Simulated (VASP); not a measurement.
# ZnSnN2 (P4/mmm) in VASP: further runs

One crystal, ZnSnN2, is run at these levels: PBE; tasks: relaxation of cell and atoms.

All numbers are computed with VASP 6.6.1; they aren't measurements. Logs are shortened: lines on timing, memory, paths and dates and some standing lists are left out, and cuts for length are marked.

## Step 1: Starting point

Symmetry: P4/mmm, No. 123, tetragonal system. The conventional cell has a = 2.988 Å, b = 2.988 Å, c = 5.874 Å, α = 90.00°, β = 90.00°, γ = 90.00°. Zn (site symmetry 4/mmm) has 8 N at 2.57 Å and 2 Sn at 2.94 Å as nearest neighbours. Sn (site symmetry 4/mmm) is surrounded by 8 N at 2.57 Å and 2 Zn at 2.94 Å. N (site symmetry 4mm) is surrounded by 4 Sn at 2.57 Å and 4 Zn at 2.57 Å and 2 N at 2.94 Å.

The cell was built by a generator and needn't be a form met in nature.

## Step 2: Relaxation of cell and atoms, PBE

Contents of INCAR:

```
ALGO = Fast
EDIFF = 1E-4
EDIFFG = -0.08
ENCUT = 520
GGA = PE
IBRION = 2
ISIF = 3
ISMEAR = 0
KPAR = 2
LASPH = T
LCHARG = F
LREAL = F
LWAVE = F
NELM = 60
NSW = 24
PREC = Normal
SIGMA = 0.15
```

Contents of KPOINTS:

```
k-points
0
Gamma
  5 5 3
```

Contents of POSCAR:

```
ZnSnN2
1.0
    2.9884458900      0.0000000000      0.0000000000
    0.0000000000      2.9884458900      0.0000000000
    0.0000000000      0.0000000000      5.8742978100
Zn Sn N
1 1 2
Direct
    0.0000000000      0.0000000000      0.0000000000
    0.0000000000      0.0000000000      0.5000000000
    0.5000000000      0.5000000000      0.2500676800
    0.5000000000      0.5000000000      0.7499323200
```

Potentials or basis: VASP PAW PBE potentials, release 64 (Zn, Sn_d, N).

Run with:

```
$ cat potpaw_PBE.64/Zn/POTCAR potpaw_PBE.64/Sn_d/POTCAR potpaw_PBE.64/N/POTCAR > POTCAR
$ mpirun -np 2 vasp_std > vasp.out
```

OUTCAR:

```text
EDIFF = 1E-4
   EDIFFG = -0.08
   ENCUT = 520
   GGA = PE
   IBRION = 2
   ISIF = 3
   ISMEAR = 0
   LASPH = T
   LREAL = F
   NELM = 60
   NSW = 24
   PREC = Normal

 ion  position               nearest neighbor table
   1  0.000  0.000  0.000-   2 2.94   2 2.94
   2  0.000  0.000  0.500-   3 2.57   4 2.57   3 2.57   4 2.57   3 2.57   4 2.57   3 2.57   4 2.57
                             1 2.94   1 2.94
   3  0.500  0.500  0.250-   2 2.57   2 2.57   2 2.57   2 2.57
   4  0.500  0.500  0.750-   2 2.57   2 2.57   2 2.57   2 2.57

  LATTYP: Found a simple tetragonal cell.
 ALAT       =     2.9884458900
 C/A-ratio  =     1.9656697917

  Lattice vectors:

 A1 = (   2.9884458900,   0.0000000000,   0.0000000000)
 A2 = (   0.0000000000,   2.9884458900,   0.0000000000)
 A3 = (   0.0000000000,   0.0000000000,   5.8742978100)

Analysis of symmetry for initial positions (statically):
=====================================================================
 Subroutine PRICEL returns:
 Original cell was already a primitive cell.

 Routine SETGRP: Setting up the symmetry group for a
 simple tetragonal supercell.

 Subroutine GETGRP returns: Found 16 space group operations
 (whereof 16 operations were pure point group operations)
 out of a pool of 16 trial point group operations.

The static configuration has the point symmetry D_4h.

Analysis of symmetry for dynamics (positions and initial velocities):
=====================================================================
 Subroutine PRICEL returns:
 Original cell was already a primitive cell.

 Routine SETGRP: Setting up the symmetry group for a
 simple tetragonal supercell.

 Subroutine GETGRP returns: Found 16 space group operations
 (whereof 16 operations were pure point group operations)
 out of a pool of 16 trial point group operations.

The dynamic configuration has the point symmetry D_4h.

 Subroutine INISYM returns: Found 16 space group operations
 (whereof 16 operations are pure point group operations),
 and found     1 'primitive' translations

----------------------------------------------------------------------------------------

                                     Primitive cell

  volume of cell :      52.4622

  direct lattice vectors                    reciprocal lattice vectors
     2.988445890  0.000000000  0.000000000     0.334622087  0.000000000  0.000000000
     0.000000000  2.988445890  0.000000000     0.000000000  0.334622087  0.000000000
     0.000000000  0.000000000  5.874297810     0.000000000  0.000000000  0.170233113
[... 67 lines left out ...]
   ISTART =      0    job   : 0-new  1-cont  2-samecut
   ICHARG =      2    charge: 1-file 2-atom 10-const
   ISPIN  =      1    spin polarized calculation?
   LNONCOLLINEAR =      F non collinear calculations
   LSORBIT =      F    spin-orbit coupling
   LASPH  =      T    aspherical Exc in radial PAW
   ENCUT  =  520.0 eV  38.22 Ry    6.18 a.u.   5.56  5.56 10.92*2*pi/ulx,y,z
   NELM   =     60;   NELMIN=  2; NELMDL= -5     # of ELM steps
   EDIFF  = 0.1E-03   stopping-criterion for ELM
   LREAL  =      F    real-space projection
   EDIFFG = -.8E-01   stopping-criterion for IOM
   NSW    =     24    number of steps for IOM
   IBRION =      2    ionic relax: 0-MD 1-quasi-New 2-CG
   NFREE  =      1    steps in history (QN), initial steepest desc. (CG)
   ISIF   =      3    stress and relaxation
   ISYM   =      2    0-nonsym 1-usesym 2-fastsym
   POTIM  = 0.5000    time-step for ionic-motion
   TEBEG  =    0.0;   TEEND  =   0.0 temperature during run
   PSTRESS=    0.0 pullay stress
   NELECT =      36.0000    total number of electrons
   NUPDOWN=      -1.0000    fix difference up-down
   EMIN   =  10.00;   EMAX   =-10.00  energy-range for DOS
   EFERMI =   0.00;   METHOD = LEGACY
   ISMEAR =     0;   SIGMA  =   0.15  broadening in eV -4-tet -1-fermi 0-gaus
   EFERMI_NEDOS =   21; number of points for ismear=-14 and -15
   IALGO  =     68    algorithm
   IMIX   =      4    mixing-type and parameters
     AMIX     =   0.40;   BMIX     =  1.00
     AMIX_MAG =   1.60;   BMIX_MAG =  1.00
  volume/ion in A,a.u.               =      13.12        88.51
  Fermi-wavevector in a.u.,A,eV,Ry     =   1.443976  2.728720 28.369068  2.085068
  Thomas-Fermi vector in A             =   2.562323
   LORBIT       =      0    0 simple, 1 ext, 2 COOP (PROOUT), +10 PAW based schemes
   GGA     = PE    functional components
   LHFCALC =     F    Hartree Fock is set to
   AEXX    =    0.0000 exact exchange contribution
   IVDW    =     0    specifies the selected vdW correction
   LEPSILON=     F    determine dielectric tensor
   LRPA    =     F    only Hartree local field effects (RPA)
 conjugate gradient relaxation of ions
 non-spin polarized calculation
 RMM-DIIS sequential band-by-band and
 Gauss-broadening in eV      SIGMA  =   0.15
  energy-cutoff  :      520.00
  volume of cell :       52.46
 maximum number of plane-waves:      1426
   NGX = 11   NGY = 11   NGZ = 21

--------------------------------------- Ionic step        1  -------------------------------------------

 number of electron      36.0000031 magnetization

 Free energy of the ion-electron system (eV)
  ---------------------------------------------------
  ext. energy  EPLUGINS =         0.00000000
  ---------------------------------------------------
  free energy    TOTEN  =       -16.33296841 eV

  energy without entropy =      -16.29403092  energy(sigma->0) =      -16.31349967

------------------------ aborting loop because EDIFF is reached ----------------------------------------

  FORCE on cell =-STRESS in cart. coord.  units (eV):
  Direction    XX          YY          ZZ          XY          YZ          ZX
  --------------------------------------------------------------------------------------
  -------------------------------------------------------------------------------------
  Total       -2.5379570     -2.5379570     -4.4550949      0.0000000      0.0000000      0.0000000
  in kB      -77.5082782    -77.5082782   -136.0569682      0.0000000      0.0000000      0.0000000
  external PRESSURE =     -97.0245082 kB  Pullay stress =       0.0000000 kB
[... 215 lines left out ...]
--------------------------------------- Ionic step        7  -------------------------------------------

 number of electron      35.9999981 magnetization

 Free energy of the ion-electron system (eV)
  ---------------------------------------------------
  ext. energy  EPLUGINS =         0.00000000
  ---------------------------------------------------
  free energy    TOTEN  =       -16.50208552 eV

  energy without entropy =      -16.47090537  energy(sigma->0) =      -16.48649545

 E-fermi :   7.2964     XC(G=0): -12.1266

 val. band max:        7.2887074631   @ k =   0.2000   0.0000   0.0000
 cond. band min:       7.3268650789   @ k =   0.4000   0.0000   0.0000
 fundamental gap:      0.0381576158
 Fermi energy:         7.2964131741

 k-point     1 :       0.0000    0.0000    0.0000
  band No.  band energies     occupation
      1     -14.6613      2.00000
      2     -14.4464      2.00000
      3     -14.1466      2.00000
      4     -14.1466      2.00000
      5     -14.0673      2.00000
      6      -8.9053      2.00000
[... 320 lines left out ...]
  FREE ENERGIE OF THE ION-ELECTRON SYSTEM (eV)
  ---------------------------------------------------
  free  energy   TOTEN  =       -16.5020855223 eV

  energy  without entropy=      -16.4709053733  energy(sigma->0) =      -16.48649545

 reached required accuracy - stopping structural energy minimisation
```

OSZICAR:

```text
N       E                     dE             d eps       ncg     rms          rms(c)
DAV:   1     0.293881772173E+03    0.29388E+03   -0.18975E+04   550   0.252E+03
DAV:   2     0.179266167937E+02   -0.27596E+03   -0.26975E+03   552   0.501E+02
DAV:   3    -0.179780502773E+02   -0.35905E+02   -0.35140E+02   630   0.162E+02
DAV:   4    -0.193524318406E+02   -0.13744E+01   -0.13666E+01   594   0.345E+01
[... 49 lines left out ...]
       N       E                     dE             d eps       ncg     rms          rms(c)
DAV:   1    -0.165027723462E+02   -0.81767E-03   -0.30963E-02   594   0.169E+00    0.173E-01
RMM:   2    -0.165023053764E+02    0.46697E-03   -0.13617E-03   547   0.393E-01    0.101E-01
RMM:   3    -0.165020998568E+02    0.20552E-03   -0.39297E-04   433   0.170E-01    0.350E-02
RMM:   4    -0.165020855223E+02    0.14335E-04   -0.12951E-04   306   0.103E-01
   7 F= -.16502086E+02 E0= -.16486495E+02  d E =-.816874E-02
```

CONTCAR:

```text
ZnSnN2
   1.00000000000000
     2.9356744409034699    0.0000000000000000    0.0000000000000000
     0.0000000000000000    2.9356744409034699    0.0000000000000000
    -0.0000000000000000   -0.0000000000000000    5.5651453259798336
  Zn              Sn              N
     1     1     2
Direct
     0.0000000000000000    0.0000000000000000    0.0000000000000000
     0.0000000000000000    0.0000000000000000    0.5000000000000000
     0.5000000000000000    0.5000000000000000    0.2540238825014088
     0.5000000000000000    0.5000000000000000    0.7459761174985913

  0.00000000E+00  0.00000000E+00  0.00000000E+00
  0.00000000E+00  0.00000000E+00  0.00000000E+00
  0.00000000E+00  0.00000000E+00  0.00000000E+00
  0.00000000E+00  0.00000000E+00  0.00000000E+00
```

It took 12 s on 2 MPI ranks of Intel Xeon 6975P-C (Granite Rapids), shared host; peak memory 0.14 GiB.

Results:

| Property | Result |
| --- | --- |
| Free energy | -16.5021 eV |
| Relaxed volume | 11.99 Å³/atom |
| Relaxed cell | a = 2.936 Å, b = 2.936 Å, c = 5.565 Å, α = 90.00°, β = 90.00°, γ = 90.00° |
| Space group after relaxing (to 0.05 Å) | P4/mmm (No. 123) |
| Energy gained by relaxing | 42.3 meV/atom |
| Ionic steps | 7 |
| Pressure after relaxing | 0.1 GPa |
| Largest force after relaxing | 0.077 eV/Å |
| Band gap on the k mesh | none (metal or under the smearing width) |

Forces on the atoms (eV/Å):
```
Zn   0.000  0.000  0.000
Sn   0.000  0.000  0.000
N    0.000  0.000  0.077
N    0.000  0.000 -0.077
```

The path:
```tsv
step	energy change (eV)	largest force (eV/Å)	pressure (GPa)	volume (Å³)
1	0.0000	0.3975	-9.70	52.46
2	-0.1471	0.0845	4.28	46.65
3	-0.1610	0.1466	0.00	47.92
4	-0.1607	0.1319	1.11	47.70
5	-0.1609	0.1394	0.50	47.80
6	-0.1690	0.0856	0.83	47.94
7	-0.1691	0.0769	0.10	47.96
```

Final structure:
```
CELL_PARAMETERS angstrom
2.93567 0.00000 0.00000
0.00000 2.93567 0.00000
0.00000 0.00000 5.56515
ATOMIC_POSITIONS crystal
Zn 0.00000 0.00000 0.00000
Sn 0.00000 0.00000 0.50000
N 0.50000 0.50000 0.25402
N 0.50000 0.50000 0.74598
```

Levels at points of the mesh, in eV from the Fermi level:
| k point | band 16 | band 17 | band 18 | band 19 | band 20 | band 21 |
| --- | --- | --- | --- | --- | --- | --- |
| (0.00, 0.00, 0.00) | -1.60 | -0.65 | -0.03 | -0.03 | 2.25 | 4.56 |

Caveat: the k mesh is coarse (spacing up to 0.42 Å⁻¹), so the values aren't converged; the relaxation stopped at a loose force limit of 0.08 eV/Å, so its end isn't a converged minimum.

## Step 3: Relaxation of cell and atoms, PBE

This run uses another cell than the first one, of 15.31 Å³/atom, 1.168 times its volume.

INCAR is that of step 2.

KPOINTS is that of step 2.

Contents of POSCAR:

```
ZnSnN2
1.0
    3.0569422400      0.0000000000      0.0000000000
    0.0000000000      3.0569422400      0.0000000000
    0.0000000000      0.0000000000      6.5545448300
Zn Sn N
1 1 2
Direct
    0.5000000000      0.5000000000      0.0000000000
    0.0000000000      0.0000000000      0.5000000000
    0.5000000000      0.5000000000      0.2660268500
    0.5000000000      0.5000000000      0.7339731500
```

Potentials or basis: VASP PAW PBE potentials, release 64 (Zn, Sn_d, N).

Run with:

```
$ cat potpaw_PBE.64/Zn/POTCAR potpaw_PBE.64/Sn_d/POTCAR potpaw_PBE.64/N/POTCAR > POTCAR
$ mpirun -np 2 vasp_std > vasp.out
```

It took 18 s on 2 MPI ranks of Intel Xeon 6975P-C (Granite Rapids), shared host; peak memory 0.13 GiB.

The run converged. Its results:

```yaml
Free_energy: -18.0910 eV
Relaxed_volume: 14.09 Å³/atom
Relaxed_cell: a = 3.029 Å, b = 3.029 Å, c = 6.144 Å, α = 90.00°, β = 90.00°, γ = 90.00°
Space_group_after_relaxing_to_0.05_Å: P4/mmm (No. 123)
Energy_gained_by_relaxing: 259.3 meV/atom
Ionic_steps: 9
Pressure_after_relaxing: -0.2 GPa
Largest_force_after_relaxing: 0.019 eV/Å
Band_gap_on_the_k_mesh: none (metal or under the smearing width)
```

Forces on the atoms (eV/Å):
```
Zn   0.000  0.000  0.000
Sn   0.000  0.000  0.000
N    0.000  0.000  0.019
N    0.000  0.000 -0.019
```

Stress tensor (GPa, compression positive):
```
-0.47  0.00  0.00
 0.00 -0.47  0.00
 0.00  0.00  0.20
```

Step by step:
| step | energy change (eV) | largest force (eV/Å) | pressure (GPa) | volume (Å³) |
| --- | --- | --- | --- | --- |
| 1 | 0.0000 | 3.5976 | -1.40 | 61.25 |
| 2 | -0.8087 | 0.7832 | -6.91 | 60.07 |
| 3 | -0.8712 | 0.6955 | -6.69 | 59.49 |
| 4 | -0.8798 | 0.2600 | -6.93 | 59.65 |
| 5 | -0.7658 | 1.2319 | 8.66 | 53.34 |
| 6 | -1.0140 | 0.6931 | -1.68 | 56.93 |
| 7 | -1.0144 | 0.7229 | -1.29 | 56.85 |
| 8 | -1.0351 | 0.2565 | 0.25 | 56.21 |
| 9 | -1.0373 | 0.0191 | -0.25 | 56.36 |

Final structure:
```xyz
4
Lattice="3.0289 0.0000 0.0000 0.0000 3.0289 0.0000 0.0000 0.0000 6.1435" Properties=species:S:1:pos:R:3 pbc="T T T"
Zn    1.5144    1.5144    0.0000
Sn    0.0000    3.0289    3.0718
N     1.5144    1.5144    1.8491
N     1.5144    1.5144    4.2945
```

Levels at points of the mesh, in eV from the Fermi level:
```tsv
k point	band 15	band 16	band 17	band 18	band 19	band 20	band 21	band 22
(0.00, 0.00, 0.00)	-1.66	-1.66	-1.52	0.11	0.11	3.26	3.46	8.97
```

Caveat: the k mesh is coarse (spacing up to 0.41 Å⁻¹), so the values aren't converged; the relaxation stopped at a loose force limit of 0.08 eV/Å, so its end isn't a converged minimum.

## Step 4: Relaxation of cell and atoms, PBE

INCAR is that of step 3.

Contents of KPOINTS:

```
k-points
0
Gamma
  4 4 4
```

Contents of POSCAR:

```
ZnSnN2
1.0
   -2.4000000000      2.4000000000      4.7500000000
    2.4000000000     -2.4000000000      4.7500000000
    2.4000000000      2.4000000000     -4.7500000000
Zn Sn N
2 2 4
Direct
    0.7500000000      0.2500000000      0.5000000000
    0.0000000000      0.0000000000      0.0000000000
    0.2500000000      0.7500000000      0.5000000000
    0.5000000000      0.5000000000      0.0000000000
    0.8750000000      0.3950000000      0.0200000000
    0.6050000000      0.6250000000      0.4800000000
    0.3750000000      0.8550000000      0.9800000000
    0.1450000000      0.1250000000      0.5200000000
```

Run with:

```
$ cat potpaw_PBE.64/Zn/POTCAR potpaw_PBE.64/Sn_d/POTCAR potpaw_PBE.64/N/POTCAR > POTCAR
$ mpirun -np 2 vasp_std > vasp.out
```

It took 54 s on 2 MPI ranks of Intel Xeon 6975P-C (Granite Rapids), shared host; peak memory 0.23 GiB.

It converged, with:

| Item | Value |
| --- | --- |
| Free energy | -42.8248 eV |
| Relaxed volume | 13.98 Å³/atom |
| Relaxed cell | a = 5.896 Å, b = 5.896 Å, c = 5.896 Å, α = 131.73°, β = 131.73°, γ = 70.66° |
| Space group after relaxing (to 0.05 Å) | I-42d (No. 122) |
| Energy gained by relaxing | 53.8 meV/atom |
| Ionic steps | 6 |
| Pressure after relaxing | 0.1 GPa |
| Largest force after relaxing | 0.068 eV/Å |
| Band gap on the k mesh | none (metal or under the smearing width) |

Forces in eV/Å, atoms in the order of the input:
```
Zn   0.000  0.000  0.000
Zn   0.000  0.000  0.000
Sn   0.000  0.000  0.000
Sn   0.000  0.000  0.000
N   -0.068  0.000  0.000
N    0.000  0.068  0.000
N    0.068  0.000  0.000
N    0.000 -0.068  0.000
```

Stress tensor (GPa, compression positive):
```
-0.14  0.00  0.00
 0.00 -0.14  0.00
 0.00  0.00  0.52
```

The path:
```csv
step,energy change (eV),largest force (eV/Å),pressure (GPa),volume (Å³)
1,0.0000,1.7888,6.72,109.44
2,-0.2613,0.1087,-7.09,118.77
3,-0.3235,0.5717,-3.27,115.71
4,-0.4242,0.1631,-0.62,112.56
5,-0.4310,0.0470,0.51,111.76
6,-0.4308,0.0680,0.08,111.83
```

Final structure:
```xyz
8
Lattice="-2.4108 2.4108 4.8103 2.4108 -2.4108 4.8103 2.4108 2.4108 -4.8103" Properties=species:S:1:pos:R:3 pbc="T T T"
Zn    0.0000    2.4108    2.4052
Zn    0.0000    0.0000    0.0000
Sn    2.4108    0.0000    2.4052
Sn    0.0000    0.0000    4.8103
N     1.1950    3.6163    1.2026
N     1.2054    1.2159    3.6077
N     1.2159   -1.2054    6.0129
N     1.2054    1.1950   -1.2026
```

Levels at points of the mesh, in eV from the Fermi level:
```csv
k point,band 33,band 34,band 35,band 36,band 37,band 38,band 39,band 40
"(0.00, 0.00, 0.00)",-2.29,-0.09,-0.08,-0.08,-0.05,2.77,5.15,5.22
"(0.50, 0.00, 0.00)",-1.85,-1.50,-1.22,-0.72,3.02,3.80,5.02,5.45
"(0.50, 0.50, 0.00)",-0.90,-0.90,-0.64,-0.64,2.89,2.89,4.95,4.95
"(0.50, 0.50, 0.50)",-1.39,-1.39,-1.13,-1.13,2.75,2.75,2.97,2.97
```

Caveat: the k mesh is coarse (spacing up to 0.46 Å⁻¹), so the values aren't converged; the relaxation stopped at a loose force limit of 0.08 eV/Å, so its end isn't a converged minimum.
